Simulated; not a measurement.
# In2O3: a short molecular-dynamics run

What does In2O3 do over 20 steps of 0.5 fs under a Langevin thermostat at 900 K? The cell is a distorted structure of 10 atoms, taken as it stands, without a relaxation.

All numbers below are computed with an electronic-structure code (DFT PBE, plane waves, PAW, scalar-relativistic, no spin polarisation).

## 1. The structure to begin with

The cell holds 10 atoms (In4O6): a = 5.548 Å, b = 5.542 Å, c = 5.847 Å, α = 118.98°, β = 118.41°, γ = 59.99°.

Structure file:

```
In O
1.0
     2.77498    4.80388   -0.00513
    -2.76907    4.80046   -0.03477
     0.02416   -3.22175    4.87968
In O
4 6
Cartesian
  -0.0486 3.1179 0.3406
  0.0823 0.0352 2.1439
  0.0781 3.1150 4.4836
  0.0912 6.4105 2.7314
  -1.0731 4.7294 3.6332
  -0.9325 1.4270 3.7107
  2.0275 3.3714 3.6099
  1.2149 1.6013 1.1892
  0.8377 4.9122 1.1412
  -1.9662 3.0677 1.2184
```

## 2. Molecular dynamics

The input, input.yaml:

```yaml
crystal:
  lattice:
    - [2.774983, 4.803881, -0.005125]
    - [-2.769067, 4.800465, -0.034771]
    - [0.02416, -3.221752, 4.879683]
  atoms:
    - { symbol: In, position: [0.339579, 0.358477, 0.072711] }
    - { symbol: In, position: [0.164193, 0.138667, 0.440517] }
    - { symbol: In, position: [0.643653, 0.624883, 0.923949] }
    - { symbol: In, position: [0.87062, 0.844479, 0.566691] }
    - { symbol: O, position: [0.547054, 0.94233, 0.751843] }
    - { symbol: O, position: [0.233236, 0.577147, 0.76479] }
    - { symbol: O, position: [0.961803, 0.238128, 0.742479] }
    - { symbol: O, position: [0.466446, 0.030828, 0.24442] }
    - { symbol: O, position: [0.740603, 0.441722, 0.237784] }
    - { symbol: O, position: [0.048928, 0.761329, 0.25517] }
kpoints:
  mp_grid: { grid: [3, 3, 3] }
magnetization:
  spin_polarized: false
scf:
  occupations: { method: gaussian, width: 0.1 }
hamiltonian:
  pseudopotentials: { kind: paw }
  xc: pbe
basis:
  ecutwfc: 420
md:
  timestep: 0.5
  n_steps: 20
  ensemble: nvt_langevin
  temperature: 900.0
  initial_velocities: maxwell_boltzmann
  seed: 548753
```

The run is started by

```sh
> dft run input.yaml --threads 2 --pin off --max-ram 2560MiB --backend cpu --events-out ev --progress --plain --runs-dir out
```

What does the calculation give? Wanted: temperature, first and last step; temperature, second half; potential energy, second half; mean square displacement, second half.

The runs gave:

```
                             quantity                          value
                               length             20 steps of 0.5 fs
     temperature, first and last step                  810 and 617 K
             temperature, second half  mean 671 K, from 617 to 713 K
        potential energy, second half    +18 meV/atom from the start
mean square displacement, second half           O 0.008, In 0.001 Å²
```

Against a set 900 K the second half averages 671 K with a spread of 28 K (in equilibrium 10 atoms would scatter by about 232 K, over a far longer run); 18 meV/atom has gone into potential energy, and a thermostat that acts over some 100 fs has not made it up in 10 fs. The farthest move is 0.15 Å, against a mean nearest distance of 2.1 Å at the start: no atom has changed site so far. Averages from a run of 10 fs with 10 atoms are rough. The k-mesh is coarse for this cell.

The run behind this (10 atoms in its input) took 77 s of wall time on 2 threads of Arm Neoverse V2, with a peak memory of 0.44 GiB. The host was shared, so the time is rough. The program was a development build.
